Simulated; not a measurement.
Computed with DFT PBE, scalar-relativistic, plane waves, PAW. Cutoff 420 eV, Γ-centred meshes of about 0.25 Å⁻¹ or finer for metals and 0.3 Å⁻¹ for insulators (2π included), Gaussian smearing. No spin polarisation.

Temperature and zero-point effects are left out.

Two relaxed structures of Ga4TeO:

A. Space group P3m1 (No. 156), trigonal, a = 5.597 Å, c = 7.303 Å. Ga on a site of symmetry m has 1 O at 1.98 Å, 2 Ga at 2.65 Å, 1 Te at 2.88 Å, 2 Ga at 2.95 Å and 2 Ga at 3.16 Å; Ga on a site of symmetry 3m has 6 Ga at 3.16 Å, 3 Te at 3.35 Å and 3 O at 4.06 Å; around Te lie 3 Ga at 2.88 Å, 1 O at 3.33 Å and 3 Ga at 3.35 Å; around O lie 3 Ga at 1.98 Å, 1 Te at 3.33 Å, 1 Te at 3.97 Å and 3 Ga at 4.06 Å.

B. Space group Cm (No. 8), monoclinic, a = 6.711 Å, b = 7.066 Å, c = 5.891 Å, β = 97.6°. Around Ga on its first site lie 3 Ga at 2.63–2.80 Å, 1 Te at 2.88 Å and 1 Te at 3.17 Å; Ga on its second site is surrounded by 1 O at 1.84 Å, 2 Ga at 2.72–2.80 Å and 1 Te at 2.89 Å; around Te lie 4 Ga at 2.88–2.89 Å, 2 Ga at 3.17 Å and 4 O at 3.52–3.73 Å; around O lie 2 Ga at 1.84 Å, 2 Ga at 3.23 Å and 4 Te at 3.52–3.73 Å.

**Question.** Which form is favoured at zero pressure, and by what margin per atom?

**Answer.** B is lower, by 53 meV/atom. A has space group P3m1 (No. 156), 33.0 Å³/atom and a gap of 0.98 eV on its mesh; B has space group Cm (No. 8), 23.1 Å³/atom and no gap. Counting O or Te atoms around Ga (for each partner element, those within 1.25 times its shortest distance or 1.15 times the sum of covalent radii, where it is the nearest in units of that sum or under 1.3; a plus sign parts groups by distance over the sum of covalent radii; the shortest distance is added where it exceeds 1.18 times the sum of covalent radii; a slash parts the counts of unlike sites), A has Ga 2/3 from 3.3 Å and B has Ga 1+1/2. Both come from trial cells of a structure search, whose lowest cell (P1, 23.1 Å³/atom) lies 131 meV/atom below the lower of the two.

No dispersion correction is applied, so the spacing and binding between layers, chains or molecules are poorly described (P3m1), and this can change margins and order among such cells. Spin–orbit coupling, which can matter for Te, is left out. Kohn–Sham gaps at this level usually fall short of measured ones. The missing spin–orbit coupling can work the other way here. Cells relaxed within their symmetry can be saddle points. Some structure types and database cells were kept out of the candidates from the start, so a known form may be missing.

Time and hardware: 3 of the runs behind this (PBE cell relaxation; inputs of 6 atoms) needed 2.9 to 8.9 min of wall time each, on 1 to 4 threads of Arm Neoverse V2. Launch command of the longest: `dft run input.yaml --threads 1 --pin off --max-ram 2560MiB --backend cpu --events-out ev --progress --plain --runs-dir out`. The hosts were shared with other jobs. The program was a development build.
